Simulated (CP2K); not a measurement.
**NbW under changes of volume**

One of the cells (19.235 Å³/atom); the others are scaled copies at fixed shape and fractional positions:

```xyz
2
Lattice="3.7892 0.0000 0.0000 1.8946 3.2815 0.0000 1.8946 1.0938 3.0938" Properties=species:S:1:pos:R:3 pbc="T T T"
Nb    0.0000    0.0000    0.0000
W     3.7892    2.1877    1.5469
```

The cell was built by a generator and needn't be a form met in nature.

```yaml
Program: CP2K 2026.2
Functional: PBEsol
Potentials_or_basis: POTENTIAL_UZH Nb GTH-PBE-q13, W GTH-PBE-q14; TZVP-MOLOPT-PBE-GTH basis
Density_cutoff: 6123 eV
k_mesh: 9 × 9 × 9
Occupations: fermi-dirac, width 0.1 eV
Spin: no spin polarisation
```

```tsv
volume (Å³/atom)	energy over the lowest point (meV/atom)	pressure (GPa)
18.081	11.45	6.6
18.465	?	?
18.850	0.00	-1.4
19.235	7.78	-4.8
19.619	23.38	-7.9
20.004	46.01	-10.7
20.389	74.99	-13.2
```

Question: What does the run at 18.465 Å³/atom give?

Answer: Energy over the lowest point 0.90 meV/atom; pressure 2.4 GPa.

Worked out: A Birch-Murnaghan fit of order 3 (a polynomial in V^(-2/3)) to the other rows has its minimum at 18.69 Å³/atom with B0 = V·E''(V) = 183 GPa and B' = 4.2. It gives 0.90 meV/atom at 18.465 Å³/atom, against the run's 0.90, and -dE/dV = 2.3 GPa, against 2.4.

Energies are extrapolated to zero smearing.

Caveats: the potentials were made for another functional, which shifts forces and pressure; the basis of atomic orbitals isn't converged, which shifts pressures, moduli and gaps.

Timing: 7 timed runs behind this (PBEsol single point; inputs of 2 atoms) took 73 s to 2.3 min of wall time each (median 2 min), on one thread of Arm Neoverse V2. Launch command: `OMP_NUM_THREADS=1 cp2k.psmp -i nbw_eos.inp -o nbw_eos.out`. The hosts were shared with other jobs.
